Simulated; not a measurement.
# H started midway between two neighbours in chalcopyrite MgSiP2, 65 atoms, charge +1

Level of theory: DFT, PBEsol, PAW, plane waves.

Command:

```sh
dft run in.yaml --threads 7 --pin off --max-ram 13300MiB --runs-dir r --events-out ev --progress --plain
```

The input less its lattice and atoms:

```yaml
crystal:
  symmetry: { detect: false }
kpoints:
  mp_grid: { grid: [1, 1, 1], shift: [0.25, 0.25, 0.25] }
hamiltonian:
  xc: pbesol
total_charge: 1
scf:
  occupations: { method: fermi_dirac, width: 0.01 }
relax:
  f_tol: 0.03
  max_steps: 80
  escape_saddle: false
  adjacent_minimum: "off"
output:
  forces: true
  eigenvalues: true
  populations: true
  charged_corrections: { epsilon: 10 }
```

Start:

```
Mg Si P H
1.0
    11.46590   -0.00007   -0.00001
    -0.00007   11.46590   -0.00001
    -0.00001   -0.00001   10.08222
Mg Si P H
16 16 32 1
Direct
  0.00037 0.00220 0.99767
  0.99759 0.50023 0.00079
  0.50261 0.99652 0.00030
  0.49736 0.49951 0.00153
  0.99888 0.24770 0.24874
  0.00026 0.75091 0.24836
  0.50009 0.24682 0.24749
  0.50206 0.75114 0.25305
  0.25168 0.99946 0.74872
  0.24677 0.50300 0.74820
  0.75059 0.00124 0.74951
  0.74921 0.49850 0.74720
  0.25301 0.25237 0.50228
  0.25042 0.75266 0.49908
  0.75187 0.24990 0.49963
  0.75035 0.74950 0.49771
  0.00040 0.99829 0.49843
  0.99951 0.49982 0.49999
  0.49915 0.00109 0.50205
  0.48672 0.51124 0.51466
  0.24962 0.00144 0.24989
  0.25083 0.49728 0.24911
  0.74874 0.99791 0.24904
  0.75268 0.49869 0.24865
  0.24925 0.25221 0.00056
  0.24918 0.75053 0.99820
  0.75146 0.25151 0.99796
  0.74856 0.74795 0.99958
  0.99728 0.25093 0.74985
  0.00065 0.74948 0.74974
  0.50111 0.25226 0.75040
  0.49864 0.75514 0.74782
  0.15043 0.12527 0.12645
  0.14494 0.62393 0.12814
  0.64430 0.12546 0.12692
  0.64755 0.62609 0.12685
  0.10597 0.12411 0.62634
  0.10196 0.62359 0.62420
  0.60208 0.12616 0.62655
  0.60449 0.62685 0.62657
  0.35370 0.37063 0.12305
  0.35371 0.87409 0.12670
  0.85757 0.37728 0.12531
  0.85853 0.87460 0.12439
  0.37391 0.10381 0.37044
  0.37709 0.60367 0.37611
  0.87478 0.10463 0.37334
  0.87198 0.60270 0.37811
  0.12561 0.39751 0.37384
  0.12205 0.89677 0.37362
  0.63739 0.38527 0.36305
  0.62347 0.90076 0.37530
  0.12358 0.35348 0.87316
  0.12662 0.85617 0.87603
  0.62477 0.35294 0.87204
  0.62087 0.85152 0.87365
  0.39755 0.37448 0.62405
  0.39510 0.87712 0.62365
  0.89388 0.37495 0.62486
  0.89695 0.87315 0.62611
  0.37461 0.14585 0.87232
  0.37573 0.64546 0.87276
  0.87543 0.14656 0.87402
  0.87589 0.64564 0.87433
  0.56272 0.44938 0.43694
```

Steps:

```csv
step,energy less the first (eV),largest force component (eV/Å)
start,0.000,3.296
1,-1.181,1.624
2,-1.521,0.807
3,-1.606,0.409
4,-1.658,0.273
5,-1.677,0.230
6,-1.691,0.245
7,-1.728,0.388
8,-1.801,0.607
9,-1.923,0.823
10,-2.084,0.738
11,-2.278,0.393
12,-2.375,0.188
13,-2.414,0.559
14,-2.448,0.077
15,-2.453,0.090
16,-2.457,0.018
```

A structure on the way, about -1.52 eV from the start:

```xyz
65
Lattice="11.4659 -0.0001 0.0000 -0.0001 11.4659 0.0000 0.0000 0.0000 10.0822" Properties=species:S:1:pos:R:3 pbc="T T T"
Mg   11.4607    0.0054   10.0760
Mg    0.0211    5.7454   10.0580
Mg    5.7279   11.4500    0.0046
Mg    5.7206    5.7450   10.0770
Mg    0.0114    2.8422    2.5198
Mg   11.4568    8.6082    2.5194
Mg    5.6454    2.8014    2.4286
Mg    5.7501    8.6237    2.5252
Mg    2.8614    0.0033    7.5757
Mg    2.8199    5.7497    7.5913
Mg    8.5947   11.4648    7.5410
Mg    8.6065    5.7193    7.5940
Mg    2.8176    2.8362    5.0218
Mg    2.8411    8.6336    5.0586
Mg    8.6745    2.7986    5.0916
Mg    8.5948    8.6099    5.0233
Si    0.0065   11.4540    5.0380
Si    0.0009    5.7398    5.0461
Si    5.7339    0.0118    5.0451
Si    5.4687    5.8896    5.2688
Si    2.8679   11.4632    2.5150
Si    2.8246    5.7243    2.5140
Si    8.6092   11.4628    2.5132
Si    8.6964    5.7721    2.4189
Si    2.8610    2.8755   10.0819
Si    2.8640    8.6060   10.0804
Si    8.6046    2.8580   10.0662
Si    8.6032    8.6144   10.0748
Si    0.0004    2.8667    7.5553
Si   11.4631    8.6083    7.5622
Si    5.7476    2.8595    7.6001
Si    5.7200    8.6330    7.5824
P     1.6868    1.4283    1.2553
P     1.6690    7.1812    1.2652
P     7.4182    1.4254    1.2527
P     7.4095    7.1777    1.2453
P     1.1801    1.4163    6.3100
P     1.1838    7.1745    6.2982
P     6.9138    1.4510    6.3022
P     6.9224    7.1755    6.3362
P     4.0339    4.3273    1.2432
P     4.0573   10.0229    1.2655
P     9.8399    4.2759    1.2149
P     9.7941   10.0327    1.2531
P     4.2854    1.1852    3.7869
P     4.2637    6.9534    3.7557
P    10.0512    1.1708    3.7657
P    10.0315    6.9290    3.7864
P     1.4142    4.5433    3.7860
P     1.4311   10.2773    3.7715
P     7.3866    4.3127    3.4943
P     7.1702   10.2976    3.7879
P     1.4239    4.0446    8.8200
P     1.4277    9.7923    8.8266
P     7.1604    4.0634    8.8422
P     7.1734    9.8003    8.8142
P     4.4819    4.2416    6.3429
P     4.5434   10.0455    6.3033
P    10.2791    4.3160    6.3162
P    10.2734   10.0252    6.2966
P     4.3036    1.6770    8.8441
P     4.2924    7.4183    8.8184
P    10.0266    1.6759    8.8021
P    10.0286    7.4147    8.8212
H     6.6515    5.2677    4.3722
```

End:

```
Mg Si P H
1.0
    11.46590   -0.00007   -0.00001
    -0.00007   11.46590   -0.00001
    -0.00001   -0.00001   10.08222
Mg Si P H
16 16 32 1
Direct
  0.99710 0.00079 0.99843
  0.99765 0.50127 0.99920
  0.49698 0.00186 0.99877
  0.49475 0.50060 0.99556
  0.00042 0.25240 0.24549
  0.99859 0.75076 0.24781
  0.49781 0.24298 0.25383
  0.49711 0.75291 0.24761
  0.24738 0.00122 0.74962
  0.24534 0.50084 0.74909
  0.74610 0.99925 0.75167
  0.74800 0.50183 0.75233
  0.24605 0.25066 0.49950
  0.24660 0.75088 0.50207
  0.76521 0.22489 0.51532
  0.74712 0.75244 0.49969
  0.00026 0.99907 0.49831
  0.99785 0.50137 0.49730
  0.49698 0.99932 0.49841
  0.49088 0.50942 0.50456
  0.24758 0.99998 0.24809
  0.24802 0.50119 0.24871
  0.74776 0.99938 0.24658
  0.75140 0.50833 0.24209
  0.25065 0.25117 0.00017
  0.24733 0.75155 0.99820
  0.74726 0.25184 0.99827
  0.74759 0.75145 0.99712
  0.99890 0.25130 0.75031
  0.99739 0.75200 0.74863
  0.49843 0.25307 0.74864
  0.49724 0.75197 0.75045
  0.14544 0.12567 0.12271
  0.14476 0.62546 0.12326
  0.64485 0.12623 0.12407
  0.64135 0.62702 0.12019
  0.10106 0.12584 0.62423
  0.09965 0.62548 0.62412
  0.59917 0.12485 0.62390
  0.60221 0.62742 0.62657
  0.35516 0.37494 0.12846
  0.35140 0.87633 0.12223
  0.85084 0.37607 0.12442
  0.85134 0.87444 0.12285
  0.37008 0.10273 0.37669
  0.37072 0.60822 0.37237
  0.87931 0.10013 0.36533
  0.87238 0.60686 0.37466
  0.12312 0.39775 0.37375
  0.12431 0.89525 0.37396
  0.61729 0.40914 0.37034
  0.62302 0.89750 0.37362
  0.12336 0.35480 0.87647
  0.12222 0.85507 0.87352
  0.62259 0.35575 0.87379
  0.62139 0.85515 0.87535
  0.39307 0.37659 0.62351
  0.39404 0.87589 0.62521
  0.89401 0.37717 0.62480
  0.89361 0.87726 0.62421
  0.37378 0.14841 0.87269
  0.37115 0.64758 0.87276
  0.87194 0.14800 0.87343
  0.87327 0.64795 0.87420
  0.70249 0.39237 0.47586
```

Self-consistency was reached.

Time: 2.6 min of wall time on 7 threads of a Neoverse-V2 processor, on a host shared with other runs; peak host memory 2.2 GiB.

(1) How much energy did the relaxation gain, and which atom moved most?

The one k point has no symmetry partners, which can distort the end along one axis.

## Answers

(1) 2.46 eV in 16 steps, from a start with small random displacements (neighbours that lie too close to an added atom are first pushed off); atom 65 (H) moved 1.77 Å, the median atom 0.05 Å (drift of the whole cell removed).
